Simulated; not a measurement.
## ZrCl, settings compared

input.yaml:

```yaml
crystal:
  lattice:
    - [3.407275, 0.0, 0.0]
    - [-1.703637, 2.950793, 0.0]
    - [-1.703637, 0.983598, 9.101045]
  atoms:
    - { symbol: Zr, position: [0.2092, 0.7908, 0.6276] }
    - { symbol: Zr, position: [0.7908, 0.2092, 0.3724] }
    - { symbol: Cl, position: [0.3917, 0.6083, 0.1751] }
    - { symbol: Cl, position: [0.6083, 0.3917, 0.8249] }
  symmetry: { tolerance: 0.0003 }
kpoints:
  mp_grid: { grid: [6, 6, 6], shift: [0, 0, 0] }
magnetization:
  spin_polarized: false
scf:
  occupations: { method: fermi_dirac, width: 0.0109 }
hamiltonian:
  pseudopotentials: { kind: paw }
  xc: pbe
basis:
  ecutwfc: 420
output:
  forces: true
  stress: true
  eigenvalues: true
  write_density: true
  write_potential: true
  elf: true
  volumetric_format: npy
```

The command:

```bash
dft run input.yaml --threads 1 --pin off --max-ram 2560MiB --backend cpu --events-out ev --progress --plain --runs-dir out
```

Origin of the cell: a known structure type with other elements, at an estimated volume, so it need not be a known compound.

Output of this run (shortened):

```
SCF iter   1: F=—  HF=-10531.822416 eV  Δρ=3.48e-3  dr2=1.45e-2
SCF iter   2: F=—  HF=-10531.826187 eV  Δρ=1.87e-3  dr2=7.26e-3
SCF iter   3: F=—  HF=-10531.824957 eV  Δρ=8.26e-4  dr2=2.15e-3
SCF iter   4: F=—  HF=-10531.824672 eV  Δρ=2.88e-4  dr2=3.18e-4
SCF iter   5: F=—  HF=-10531.824630 eV  Δρ=8.04e-5  dr2=1.68e-5
SCF iter   6: F=—  HF=-10531.824623 eV  Δρ=1.88e-5  dr2=6.58e-7
SCF iter   7: F=-10531.824623 eV  HF=-10531.824623 eV  Δρ=3.89e-6  dr2=1.47e-8
SCF 1 converged in 7 iterations: F = -10531.824623 eV  dr2 = 1.47e-8
SCF converged after 7 iterations
Free energy (F): -10531.824623 eV
Harris-Foulkes:  -10531.824623 eV  (|F-HF|=5.46e-12)
Internal energy: -10531.823508 eV  (E = F + TS)
E sigma→0 (E₀):  -10531.824065 eV
Entropy (-TS):   -0.001115 eV (-0.279 meV/atom)
Fermi energy:    10.322642 eV
--- Per-component energies (eV) ---
  E_band       = -285.238015
  E_kinetic    = 988.174726
  E_local      = -2471.739415  (includes V_loc(G=0)·N_el)
  E_nonlocal   = 216.111020
  E_hartree    = 881.427921
  E_xc         = -538.123431
  E_vxc        = -626.668403  (∫ρ·V_xc dr)
  E_paw        = -7226.209409  (= ΣΔE_a)
  E_vpaw       = -153.968255  (= ΣTr[D̂ρ^β])
  E_aug_tail   = 0.000229  (compensation charges beyond the density's cutoff)
  E_ewald      = -2381.465148
  E_smearing   = -0.001115  (= −TS)
  Σ components = -10531.824623   (vs F -10531.824623, Δ=0.00e0)
--- Forces (eV/Å), atoms counted from 1 ---
  atom   1  Zr     0.000000     0.000000     0.839234
  atom   2  Zr    -0.000000    -0.000000    -0.839234
  atom   3  Cl     0.000000     0.000000     0.368334
  atom   4  Cl    -0.000000    -0.000000    -0.368334
  max |Σ_I F_I| component: 2.78e-17 eV/Å
--- Stress (GPa, compression-positive) ---
        1.549646      -0.000000      -0.000000
        0.000000       1.549646      -0.000000
       -0.000000      -0.000000       1.172802
  P = ⅓ Tr σ = 1.4240 GPa (14.240 kbar)
```

The same input was run again with these changes:

1. `scf.occupations.width` 0.0109 → 0.15
2. `scf.convergence.dr2_threshold` default → 1.0e-11; `accuracy` default → medium
3. `scf.eigensolver.kind` default → davidson; `kpoints.mp_grid.shift` [0, 0, 0] → [0.5, 0.5, 0.5]
4. `kpoints.mp_grid.grid` [6, 6, 6] → [5, 5, 5]; `basis.ecutwfc` 420 → "29.4 Ry"; `scf.initial_density.chi_scale` default → 0.0

```json
{"run": "base", "end": "converged", "SCF iterations": "7", "P (GPa)": "1.42", "max force component (eV/Å)": "0.839", "moment (μB)": "–", "ΔE(σ→0) (meV/atom)": "0"}
{"run": "1", "end": "converged", "SCF iterations": "6", "P (GPa)": "1.48", "max force component (eV/Å)": "0.824", "moment (μB)": "–", "ΔE(σ→0) (meV/atom)": "0.47"}
{"run": "2", "end": "converged", "SCF iterations": "10", "P (GPa)": "1.42", "max force component (eV/Å)": "0.839", "moment (μB)": "–", "ΔE(σ→0) (meV/atom)": "0.00"}
{"run": "3", "end": "converged", "SCF iterations": "6", "P (GPa)": "1.46", "max force component (eV/Å)": "0.640", "moment (μB)": "–", "ΔE(σ→0) (meV/atom)": "1.22"}
{"run": "4", "end": "converged", "SCF iterations": "10", "P (GPa)": "1.43", "max force component (eV/Å)": "0.880", "moment (μB)": "–", "ΔE(σ→0) (meV/atom)": "1.10"}
```

Energies are compared only where functional, datasets, charge and starting cell are the same.

Caveats of the base run: no moments, though an odd count or open d shells may carry them; the k mesh is coarse if the cell is a metal.

Run 3: the k mesh keeps only part of the crystal's symmetry.
Run 4: the cutoff lies below the datasets' advice.

Time of the base run: 3.6 s of wall time on 1 CPU thread(s) of a shared host, from the program's own first density.
